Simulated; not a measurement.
Level of theory: DFT PBE, scalar-relativistic, plane waves, PAW. The screen uses 420 eV, coarse Γ-centred meshes (up to 0.6 Å⁻¹ on the start cell), Gaussian smearing of 0.15 eV, tolerances of 0.08 eV/Å and 0.8 GPa and 16 steps at most, with the symmetry of each start kept. Magnetic atoms start with parallel moments. Energies are free energies per atom, good to about 0.1 eV/atom between metallic cells, end volumes are rough, and groups of ends are read at 0.1 Å.

Two unrelaxed guesses for Ti₃Sb₂Se₃:

A.

```yaml
crystal:
  lattice:
    - [7.03887, 0.00000, 0.00000]
    - [-3.51943, 6.09584, 0.00000]
    - [0.00000, 0.00000, 5.31546]
  atoms:
    - { symbol: Ti, position: [0.50000, 0.00000, 0.50000] }
    - { symbol: Ti, position: [0.00000, 0.50000, 0.50000] }
    - { symbol: Ti, position: [0.50000, 0.50000, 0.50000] }
    - { symbol: Sb, position: [0.33333, 0.66667, 0.50000] }
    - { symbol: Sb, position: [0.66667, 0.33333, 0.50000] }
    - { symbol: Se, position: [0.33333, 0.66667, 0.00000] }
    - { symbol: Se, position: [0.66667, 0.33333, 0.00000] }
    - { symbol: Se, position: [0.00000, 0.00000, 0.00000] }
```

B.

```yaml
crystal:
  lattice:
    - [6.02622, 0.00000, 0.00000]
    - [-3.01311, 5.21886, 0.00000]
    - [0.00000, 0.00000, 6.97121]
  atoms:
    - { symbol: Ti, position: [0.50000, 0.00000, 0.00000] }
    - { symbol: Ti, position: [0.00000, 0.50000, 0.00000] }
    - { symbol: Ti, position: [0.50000, 0.50000, 0.00000] }
    - { symbol: Sb, position: [0.33333, 0.66667, 0.00000] }
    - { symbol: Sb, position: [0.66667, 0.33333, 0.00000] }
    - { symbol: Se, position: [0.00000, 0.00000, 0.65260] }
    - { symbol: Se, position: [0.00000, 0.00000, 0.34740] }
    - { symbol: Se, position: [0.00000, 0.00000, 0.00000] }
```

Question: Compare their energies before and after the relaxation.

Answer: As given, A is lower by 5.01 eV/atom. Relaxed, B is lower by 0.21 eV/atom, so the order turns round. A goes from P6/mmm at 28.5 Å³/atom to P6/mmm at 50.8 Å³/atom and gains 2.17 eV/atom. B goes from P6/mmm at 27.4 Å³/atom to P6/mmm at 65.8 Å³/atom and gains 7.39 eV/atom. The closest pair in A goes from Ti–Sb at 2.03 Å to Ti–Sb at 2.62 Å. The closest pair in B goes from Ti–Sb at 1.74 Å to Se–Se at 2.40 Å. At the end: counting Sb or Se atoms around Ti (for each partner element, those within 1.25 times its shortest distance or 1.15 times the sum of covalent radii, where it is the nearest in units of that sum or under 1.3), A and B both have Ti 2. B holds Se–Se chains (shortest 2.40 Å); in A the shortest Se–Se distance is 5.23 Å. The lowest end among all the guesses of this search lies 1.83 eV/atom under the better of the two.

No dispersion correction is applied, so the spacing and binding between layers, chains or molecules are poorly described (P6/mmm at 65.8 Å³/atom), and this can change margins and order among such cells. These runs have no spin–orbit coupling, which can matter for Sb. Other magnetic orders may lie lower.

Time and hardware: of two of the runs behind this (PBE cell relaxation; inputs of 8 atoms), the shorter needed 3.6 min of wall time and the longer 7.7 min, on one thread of Intel Xeon at 2.7 GHz. Launch command: `dft run input.yaml --threads 1 --pin off --max-ram 2560MiB --backend cpu --events-out ev --progress --plain --runs-dir out`. The hosts were shared with other jobs. The program was a development build.
